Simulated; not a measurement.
The calculation used DFT PBE, scalar-relativistic, plane waves, PAW. All cells share a 420 eV cutoff and Γ-centred k meshes spaced at most about 0.3 Å⁻¹ (about 0.25 or finer for metals, 2π included). Spin is collinear in cells that carry moments; the others ran without spin or lost their moments.

All energies are static (0 K, no zero-point motion).

Two forms of VMo2Se6 were relaxed alike.

A. (parallel moments up to 0.9 μB)

```cif
data_structure
_symmetry_space_group_name_H-M 'P-6m2'
_symmetry_Int_Tables_number 187
_cell_length_a 3.3266
_cell_length_b 3.3266
_cell_length_c 29.0027
_cell_angle_alpha 90.000
_cell_angle_beta 90.000
_cell_angle_gamma 120.000
_cell_volume 277.95
loop_
_atom_site_label
_atom_site_type_symbol
_atom_site_symmetry_multiplicity
_atom_site_Wyckoff_symbol
_atom_site_fract_x
_atom_site_fract_y
_atom_site_fract_z
_atom_site_occupancy
V1 V 1 e 0.66667 0.33333 0.00000 1
Mo1 Mo 2 h 0.33333 0.66667 0.74610 1
Se1 Se 2 h 0.33333 0.66667 0.05524 1
Se2 Se 2 i 0.66667 0.33333 0.80356 1
Se3 Se 2 i 0.66667 0.33333 0.31136 1
```

B. (no moments)

```cif
data_structure
_symmetry_space_group_name_H-M 'P-3m1'
_symmetry_Int_Tables_number 164
_cell_length_a 3.3062
_cell_length_b 3.3062
_cell_length_c 21.4424
_cell_angle_alpha 90.000
_cell_angle_beta 90.000
_cell_angle_gamma 120.000
_cell_volume 202.98
loop_
_atom_site_label
_atom_site_type_symbol
_atom_site_symmetry_multiplicity
_atom_site_Wyckoff_symbol
_atom_site_fract_x
_atom_site_fract_y
_atom_site_fract_z
_atom_site_occupancy
V1 V 1 b 0.00000 0.00000 0.50000 1
Mo1 Mo 2 c 0.00000 0.00000 0.83206 1
Se1 Se 2 d 0.33333 0.66667 0.91179 1
Se2 Se 2 d 0.33333 0.66667 0.24765 1
Se3 Se 2 d 0.33333 0.66667 0.57402 1
```

Question: Which form is favoured at zero pressure, and by what margin per atom?

Answer: A is lower, by 163 meV/atom. A has space group P-6m2 (No. 187), 30.9 Å³/atom and a gap of 0.04 eV on its mesh; B has space group P-3m1 (No. 164), 22.6 Å³/atom and no gap. Their magnetic states differ too, which can make part of the margin. In A, around V lie 6 Se at 2.50 Å; Mo is surrounded by 6 Se at 2.54 Å; Se on its first site has 3 V at 2.50 Å; 2 more sites not described. In B, V has 6 Se at 2.48 Å; Mo is surrounded by 6 Se at 2.56 Å; Se on its first site has 3 Mo at 2.56 Å; 2 more sites not described. Both come from invented guesses. Shaken at random and relaxed again, B came back.

No dispersion correction is applied, so the spacing and binding between layers, chains or molecules are poorly described (P-6m2, P-3m1), and this can change margins and order among such cells. In P-3m1 an odd number of electrons in the primitive cell allows no gap without spin; a larger cell or a magnetic state could open one. No Hubbard U is applied to the 3d shell of V. The magnetic state reached may not be the lowest. Cells without such a test can be saddle points. Some structure types and database cells were kept out of the candidates from the start, so a known form may be missing.
